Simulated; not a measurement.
This input for rocksalt-structured EuS was spoiled on purpose:

```yaml
crystal:
  lattice:
    - [0.0, 2.9923768132, 2.9923768132]
    - [2.9923768132, 0.0, 2.9923768132]
    - [2.9923768132, 2.9923768132, 0.0]
  atoms:
    - { symbol: Eu, position: [0.5, 0.5, 0.5], spin: 7.0 }
    - { symbol: S, position: [0.0, 0.0, 0.0] }
basis:
  ecutwfc: 420
  ecutrho_ratio: 4
kpoints:
  mp_grid: { grid: [8, 8, 8] }
hamiltonian:
  xc: pbe
  hubbard: { sites: [{ species: Eu, l: f, u_eff: 6.0 }] }
scf:
  occupations: { method: fixed }
  max_iter: 50
output:
  forces: true
  stress: true
magnetization:
  spin_polarized: true
```

Launched as:
```sh
dft run input.yaml --threads 4 --pin off --max-ram 7168MiB --backend cpu --events-out ev --progress --plain --runs-dir out
```

What is wrong with it?

Fixed occupations whatever the gap. Against the sound input: scf.occupations: {"method": "gaussian", "width": 0.05} → {"method": "fixed"} (the cap on iterations is only a precaution).

What the program printed:

```
Error: inconsistent input (scf.occupations.method, magnetization): a σ = 0 step fill (method: fixed, or a smearing width below the step floor) cannot realise an odd electron count (23) without a locked total moment — the per-k integer fill puts the same N_el/2 bands in each spin channel; set magnetization.spin_polarized: true with magnetization.spin_locking.lock_magnetization: hard and an odd magnetization.initial_magnetization (the unpaired electron then fills one channel), or use a smearing method with a finite width, such as fermi_dirac
```

The input was refused before any iteration. Cost: 0.1 s on 4 threads of Arm Neoverse V2, on a shared host, peak memory 0.083 GiB. The run before the change (PBE+U (U_eff = 6 eV on Eu 4f), 420 eV, 8×8×8 mesh) gave:

```tsv
run	P (GPa)	gap on the mesh (eV)	cell moment (μB)	largest force component (eV/Å)
sound	0.0	0.77	7.00	0.000
```

The two runs also differ in their start: the sound one had the moments 7.56, 0.00 μB typed, and went on from the state of an earlier run.

The compound is reported in the structure type of the start.

Of that run: The run wasn't fully tested for a lower electronic state.
